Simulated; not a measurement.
Theory: DFT PBE, scalar-relativistic, plane waves, PAW. Settings: cutoff 420 eV, Γ-centred meshes spaced at most about 0.3 Å⁻¹, and about 0.25 Å⁻¹ or finer for metals (2π included), Gaussian smearing. No spin polarisation.

These are static total energies at zero pressure.

Two forms of SiSn2B2N2 were relaxed alike.

1.

```
CELL_PARAMETERS angstrom
6.05947 -1.71620 0.00000
6.05947 1.71620 0.00000
-1.83514 0.00000 6.46071
ATOMIC_POSITIONS crystal
Si 0.00000 0.00000 0.00000
Sn 0.55716 0.55716 0.71509
Sn 0.44284 0.44284 0.28491
B 0.74862 0.74862 0.78216
B 0.25138 0.25138 0.21784
N 0.14236 0.14236 0.14316
N 0.85764 0.85764 0.85684
```

2.

```
CELL_PARAMETERS angstrom
2.99427 0.00000 0.00000
-1.49713 2.59311 0.00000
0.00000 0.00000 11.42953
ATOMIC_POSITIONS crystal
Si 0.00000 0.00000 0.50000
Sn 0.33333 0.66667 0.23084
Sn 0.66667 0.33333 0.76916
B 0.33333 0.66667 0.00654
B 0.66667 0.33333 0.99346
N 0.33333 0.66667 0.41847
N 0.66667 0.33333 0.58152
```

Task: Which would you expect to be lower, and how large is the difference?

Result: Cell 2 is lower, by 159 meV/atom. Cell 1 has space group C2/m (No. 12), 19.2 Å³/atom and no gap on its mesh; cell 2 has space group P-3m1 (No. 164), 12.7 Å³/atom and no gap. Counting B, Si or Sn atoms around N (for each partner element, those within 1.25 times its shortest distance or 1.15 times the sum of covalent radii, where it is the nearest in units of that sum or under 1.3; a plus sign parts groups by distance over the sum of covalent radii), cell 1 has N 1+1 and cell 2 has N 4. Cell 2 holds B–B nets (shortest 1.74 Å); in cell 1 the shortest B–B distance is 3.38 Å. The denser one is the lower, and pressure would at first widen the difference. Even the lower one lies +0.18 eV/atom against the reference forms of the elements (uncorrected), so neither is stable at this level. In cell 1, Si has 2 N at 1.73 Å; Sn has 1 B at 2.24 Å; B has 1 N at 1.28 Å and 1 Sn at 2.24 Å; around N lie 1 B at 1.28 Å and 1 Si at 1.73 Å. In cell 2, Si has 6 N at 1.96 Å; Sn is surrounded by 1 N at 2.14 Å; around B lie 3 B at 1.74 Å; N has 3 Si at 1.96 Å and 1 Sn at 2.14 Å. Both come from invented guesses. The lowest form computed isn't among them: it has space group Pm (No. 6), 17.4 Å³/atom and lies 52 meV/atom below the best shown.

Cells relaxed within their symmetry can be saddle points. Some candidate types were left out of the draw beforehand, so a known form may be missing.
